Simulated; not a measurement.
Input and command of a plane-wave DFT calculation:

```yaml
crystal:
  lattice:
    - [5.383391, -1.40429, 0.020136]
    - [-1.304477, 5.447461, -0.260078]
    - [-0.053681, -0.292637, 6.953892]
  atoms:
    - { symbol: Sb, position: [0.6077227844, 0.7990068708, 0.3405525279] }
    - { symbol: Sb, position: [0.8650850957, 0.327811292, 0.7777089983] }
    - { symbol: Sb, position: [0.9484609891, 0.4818063312, 0.3059524417] }
    - { symbol: Sb, position: [0.2677660023, 0.1119778088, 0.0384741918] }
    - { symbol: O, position: [0.7278866179, 0.5872766029, 0.4836181789] }
    - { symbol: O, position: [0.4704745519, 0.1124949123, 0.8115128856] }
    - { symbol: O, position: [0.8231300859, 0.1612203553, 0.5007421882] }
    - { symbol: O, position: [0.2748829684, 0.675243068, 0.4815503177] }
    - { symbol: O, position: [0.5161458671, 0.0171999681, 0.1762004781] }
    - { symbol: O, position: [0.9697956776, 0.0654510565, 0.8699083689] }
    - { symbol: O, position: [0.9864102291, 0.898082463, 0.2187439053] }
    - { symbol: O, position: [0.4336054719, 0.491851849, 0.1252805435] }
basis:
  ecutwfc: 420
kpoints:
  mp_grid: { grid: [5, 5, 3] }
hamiltonian:
  xc: pbesol
scf:
  occupations: { method: gaussian, width: 0.02 }
  n_extra_bands: 8
output:
  forces: true
  stress: true
  eigenvalues: true
  populations: true
  dos:
    method: { smearing: { sigma: 0.1, scheme: gaussian } }
    projected: true
    de: 0.02
  write_density: true
  write_potential: true
  elf: true
  volumetric_format: npy
```

```bash
dft run input.yaml --threads 2 --pin off --max-ram 4096MiB --backend cpu --events-out ev --progress --plain --runs-dir out
```

Processor: Arm Neoverse V1, 2 threads, on a host shared with other jobs.

Question: How long does it run, and how much memory does it take?

Answer: About 39 s on 2 threads of Arm Neoverse V1, with other jobs on the host, peak memory 0.61 GiB. It solves 62 bands at 38 k points (the mesh reduced by the symmetry that the task leaves, which can be less than the crystal's) with about 3735 plane waves, in 10 SCF iterations.
